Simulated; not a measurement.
Input deck for the program, then the block of the output on the nuclei.

The cell is a structure deposited in the COD, relaxed with PBE at fixed cell and then changed (z compressed by 3 %, ions relaxed).

```yaml
crystal:
  lattice:
    - [7.4650001562, 0.0, 0.0]
    - [-3.7325000781, 6.4648797745, 0.0]
    - [0.0, 0.0, 5.00714]
  atoms:
    - { symbol: Ti, position: [0.3333333333, 0.6666666667, 0.0] }
    - { symbol: Ti, position: [0.6666666667, 0.3333333333, 0.5] }
    - { symbol: Ti, position: [0.6666666667, 0.3333333333, 0.0] }
    - { symbol: Ti, position: [0.3333333333, 0.6666666667, 0.5] }
    - { symbol: Ti, position: [0.2507051654, 0.0, 0.25] }
    - { symbol: Ti, position: [0.2507051654, 0.2507051654, 0.75] }
    - { symbol: Ti, position: [0.0, 0.2507051654, 0.25] }
    - { symbol: Ti, position: [0.7492948346, 0.0, 0.75] }
    - { symbol: Ti, position: [0.7492948346, 0.7492948346, 0.25] }
    - { symbol: Ti, position: [0.0, 0.7492948346, 0.75] }
    - { symbol: Si, position: [0.6082865092, 0.0, 0.25] }
    - { symbol: Si, position: [0.6082865092, 0.6082865092, 0.75] }
    - { symbol: Si, position: [0.0, 0.6082865092, 0.25] }
    - { symbol: Si, position: [0.3917134908, 0.0, 0.75] }
    - { symbol: Si, position: [0.3917134908, 0.3917134908, 0.25] }
    - { symbol: Si, position: [0.0, 0.3917134908, 0.75] }
kpoints:
  mp_grid: { grid: [6, 6, 7] }
scf:
  occupations: { method: fermi_dirac, width: 0.05 }
hamiltonian:
  xc: pbe
  pseudopotentials: { kind: paw }
output:
  forces: true
  stress: true
  populations: true
  efg: { quadrupole_moments_barn: { Ti: 0.247 }, contact_densities: true }
relax:
  f_tol: 0.02
  max_steps: 60
```

```sh
dft run input.yaml --threads 4 --pin off --max-ram 8192MiB --backend cpu --events-out ev --progress --plain --runs-dir out
```

The run relaxes the ions first, and the block belongs to the relaxed positions.

Of the output, the block on the nuclei alone is shown; the set-up, the SCF iterations, energies, forces and stress are cut. One atom of each set with nearly equal values is shown.

```
--- PAW observables at the nuclei: V_zz in 10²¹ V/m², potentials from the cell's mean, atoms counted from 1 ---
  atom   1  Ti V_zz =    -0.418201   η = 0.0000   by run symmetry: allowed   C_q = -2.4977 MHz
            electrostatic potential = -2532.160867 V   contact ρ = 56785.908865 e/Å³
  atom   5  Ti V_zz =    -3.036329   η = 0.7303   by run symmetry: allowed   C_q = -18.1343 MHz
            electrostatic potential = -2531.349474 V   contact ρ = 56784.532500 e/Å³
  atom  11  Si V_zz =    +2.899178   η = 0.8630   by run symmetry: allowed
            electrostatic potential = -1365.755114 V   contact ρ = 12810.711366 e/Å³
```

The relaxation (4 steps) took 13 s of wall time (47 s of CPU time) and 1.2 GiB at its peak, on 4 threads of AMD EPYC 9R45 (Zen 5) (x86_64; 16 cores open to the job, memory cap 8.0 GiB, no GPU), a shared host with a load of 0.2 a core.

The run finds no gap above 0.1 eV (a metal, or nearly one), so the gradients can move by 10 % or more with the k-mesh.
